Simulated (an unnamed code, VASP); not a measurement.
One calculation of CaF2, two programs

POSCAR

```
CaF2
1.0
    0.0000000000      2.8011807631      2.6778178942
    2.8011807631      0.0000000000      2.6778178942
    2.8011807631      2.8011807631      0.0000000000
Ca F
1 2
Direct
    0.0000000000      0.0000000000      0.0000000000
    0.2500000000      0.2500000000      0.2500000000
    0.7500000000      0.7500000000      0.7500000000
```

The input INCAR.step1:

```
SYSTEM = CaF2
PREC = Accurate
ENCUT = 520
ISMEAR = 0
SIGMA = 0.01
LREAL = .False.
LASPH = .True.
NELM = 100
NBANDS = 19
GGA = PE
ALGO = Normal
EDIFF = 1E-4
LWAVE = .True.
LCHARG = .False.
```

INCAR.step2

```
SYSTEM = CaF2
PREC = Accurate
ENCUT = 520
EDIFF = 1E-7
ISMEAR = 0
SIGMA = 0.01
LREAL = .False.
LASPH = .True.
NELM = 100
ALGO = Normal
ISIF = 2
LWAVE = .False.
LCHARG = .False.
METAGGA = R2SCAN
LMIXTAU = .True.
NBANDS = 19
ISTART = 1
```

File KPOINTS:

```
regular mesh
0
Gamma
  8 8 8
  0 0 0
```

Input for the unnamed code:

```yaml
crystal:
  lattice:
    - [0.0, 2.8011807631, 2.6778178942]
    - [2.8011807631, 0.0, 2.6778178942]
    - [2.8011807631, 2.8011807631, 0.0]
  atoms:
    - { symbol: Ca, position: [0.0, 0.0, 0.0] }
    - { symbol: F, position: [0.25, 0.25, 0.25] }
    - { symbol: F, position: [0.75, 0.75, 0.75] }
kpoints:
  mp_grid: { grid: [8, 8, 8] }
  band_path:
    path:
      - [0.0, 0.0, 0.0]
      - [0.5, 0.0, 0.5]
      - [0.625, 0.25, 0.625]
      - [0.375, 0.375, 0.75]
      - [0.5, 0.5, 0.5]
      - [0.5, 0.25, 0.75]
      - [0.5, 0.5, 0.0]
    npoints: 1
hamiltonian:
  xc: r2scan
scf:
  occupations: { method: fixed }
  n_extra_bands: 4
output:
  forces: true
  stress: true
  eigenvalues: true
  write_density: true
  write_potential: true
  elf: true
  volumetric_format: npy
```

Change from the starting cell: epitaxial_xy strain +3.0%.

Alike in both runs: task single point; functional r2SCAN; k mesh 8 × 8 × 8; no spin polarisation.

|  | VASP | unnamed code |
| --- | --- | --- |
| version | VASP 6.6.1 | unnamed code |
| potentials or method | VASP PAW PBE potentials, release 64 (Ca_sv, F) | plane waves, PAW |
| plane-wave cutoff (eV) | 520 | 500 |
| occupations | gaussian, width 0.01 eV | fixed |
| valence electrons in the cell | 24 | 24 |

|  | VASP | unnamed code | unnamed code less VASP |
| --- | --- | --- | --- |
| gap on the k mesh at the Fermi level (eV) | 7.55 | 7.56 | +0.011 |
| pressure (GPa) | -3.1 | -3.5 | -0.44 |
| largest component of the traceless stress (GPa) | 3.49 | 3.52 | +0.031 |

Caveats: the PAW data sets were made with another functional, which shifts forces and pressure a little (VASP). A k mesh can miss the band edges.

Cost of the runs:

|  | unnamed code | VASP |
| --- | --- | --- |
| wall time | 2.7 s | not given |
| run on | 2 threads | 1 core |
| processor | AMD EPYC 7R13 (Zen 3) | AMD EPYC 9R45 (Zen 5) |
| launch command | `dft run input.yaml --threads 2 --pin off --max-ram 20275MiB --backend cpu --events-out ev --progress --plain --runs-dir out` | `mpirun -np 1 vasp_std > vasp.out` |

Each run was timed once on a shared host, so it is rough. A run may also have computed things that aren't shown. The unnamed code was a development build. These times show the scale of the cost.
